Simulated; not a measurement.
Molecular dynamics on a 2×2×1 supercell (16 atoms) of LaYN2 (ordering on rocksalt), relaxed with r2SCAN. Forces come from r2SCAN: constant energy and volume (NVE), velocities drawn at 450 K, steps of 2 fs. Computed, non-magnetic; the trajectory is short and the cell small, so nothing here is a converged average. The structure comes from a prototype and may be hypothetical.

```yaml
crystal:
  lattice:
    - [7.2406660101, 0.0, 0.0]
    - [0.0, 7.2406660101, 0.0]
    - [0.0, 0.0, 5.1160201291]
  atoms:
    - { symbol: "Y", position: [0.0, 0.0, 0.0] }
    - { symbol: "N", position: [0.0, 0.0, 0.5] }
    - { symbol: La, position: [0.25, 0.25, 0.5] }
    - { symbol: "N", position: [0.25, 0.25, 0.0] }
    - { symbol: "Y", position: [0.0, 0.5, 0.0] }
    - { symbol: "N", position: [0.0, 0.5, 0.5] }
    - { symbol: La, position: [0.25, 0.75, 0.5] }
    - { symbol: "N", position: [0.25, 0.75, 0.0] }
    - { symbol: "Y", position: [0.5, 0.0, 0.0] }
    - { symbol: "N", position: [0.5, 0.0, 0.5] }
    - { symbol: La, position: [0.75, 0.25, 0.5] }
    - { symbol: "N", position: [0.75, 0.25, 0.0] }
    - { symbol: "Y", position: [0.5, 0.5, 0.0] }
    - { symbol: "N", position: [0.5, 0.5, 0.5] }
    - { symbol: La, position: [0.75, 0.75, 0.5] }
    - { symbol: "N", position: [0.75, 0.75, 0.0] }
kpoints:
  mp_grid: { grid: [2, 2, 4] }
hamiltonian:
  xc: r2scan
scf:
  occupations: { method: fermi_dirac, width: 0.039 }
md:
  ensemble: nve
  temperature: 450
  timestep: 2.0
  n_steps: 20
  initial_velocities: maxwell_boltzmann
  seed: 4000
```

Run as `dft run input.yaml --threads 4 --pin off --max-ram 3686MiB --backend cpu --events-out ev --progress --plain --runs-dir out`.

Q: What wall time did it need on 4 threads of Intel(R) Xeon(R) 6975P-C (Granite Rapids) (shared host), load about 0.3 per core, and how much host memory at the peak?

A: About 110 s, with a peak of 1.5 GiB.

Q: How do temperature and energy develop?

A: The temperature starts at 450 K, is lowest at step 11 (259 K, 22 fs) and ends at 296 K. The atoms start on their lattice sites with kinetic energy alone, so much of it first passes into potential energy. The conserved energy stays within 0.10 meV an atom. By the last step the atoms have moved 0.14 Å in the root mean square, the drift of the whole cell taken out, 0.32 Å at most.

| step | t (fs) | T (K) | free energy F from step 0 (meV/atom) | kinetic energy (meV/atom) | largest force (eV/Å) |
| --- | --- | --- | --- | --- | --- |
| 0 | 0 | 450 | 0.0 | 54.5 | 0.00 |
| 1 | 2 | 446 | 0.5 | 54.1 | 0.21 |
| 2 | 4 | 435 | 1.8 | 52.7 | 0.42 |
| 3 | 6 | 417 | 4.0 | 50.6 | 0.62 |
| 4 | 8 | 395 | 6.7 | 47.8 | 0.81 |
| 5 | 10 | 369 | 9.9 | 44.7 | 0.99 |
| 6 | 12 | 342 | 13.1 | 41.5 | 1.15 |
| 7 | 14 | 317 | 16.3 | 38.4 | 1.28 |
| 8 | 16 | 294 | 19.0 | 35.6 | 1.38 |
| 9 | 18 | 276 | 21.1 | 33.5 | 1.44 |
| 10 | 20 | 265 | 22.6 | 32.1 | 1.47 |
| 11 | 22 | 259 | 23.2 | 31.4 | 1.45 |
| 12 | 24 | 260 | 23.1 | 31.5 | 1.44 |
| 13 | 26 | 266 | 22.4 | 32.2 | 1.45 |
| 14 | 28 | 275 | 21.3 | 33.3 | 1.42 |
| 15 | 30 | 285 | 20.1 | 34.5 | 1.37 |
| 16 | 32 | 294 | 18.9 | 35.7 | 1.30 |
| 17 | 34 | 301 | 18.1 | 36.5 | 1.21 |
| 18 | 36 | 303 | 17.8 | 36.8 | 1.37 |
| 19 | 38 | 302 | 18.0 | 36.6 | 1.58 |
| 20 | 40 | 296 | 18.6 | 35.9 | 1.79 |

Positions (Å) and forces (eV/Å) at step 20:
```
Y    0.008  -0.086   0.140     0.057   0.148  -1.780
N   -0.064  -0.005   2.231     0.076   0.045   1.200
La   1.847   1.883   2.533     0.044  -0.524   0.385
N    1.747   1.829   0.017    -0.089  -0.029  -0.067
Y    0.009   3.537  -0.012    -0.224   0.884  -0.482
N   -0.080   3.688   2.700     0.127  -0.829  -0.032
La   1.798   5.481   2.570     0.141  -0.012   0.287
N    1.623   5.390   0.004     0.143  -0.451   0.053
Y    3.638   0.132   0.054     0.069  -0.668  -0.789
N    3.543   0.011   2.646     0.140   0.547  -0.120
La   5.520   1.732   2.563    -0.611   0.602   0.284
N    5.328   1.707  -0.032    -0.108   0.118   0.219
Y    3.528   3.679  -0.042     0.760   0.271   0.394
N    3.503   3.670   2.501     0.164  -0.203  -0.143
La   5.436   5.381   2.489    -0.413   0.041   0.901
N    5.307   5.336   0.051    -0.275   0.059  -0.311
```
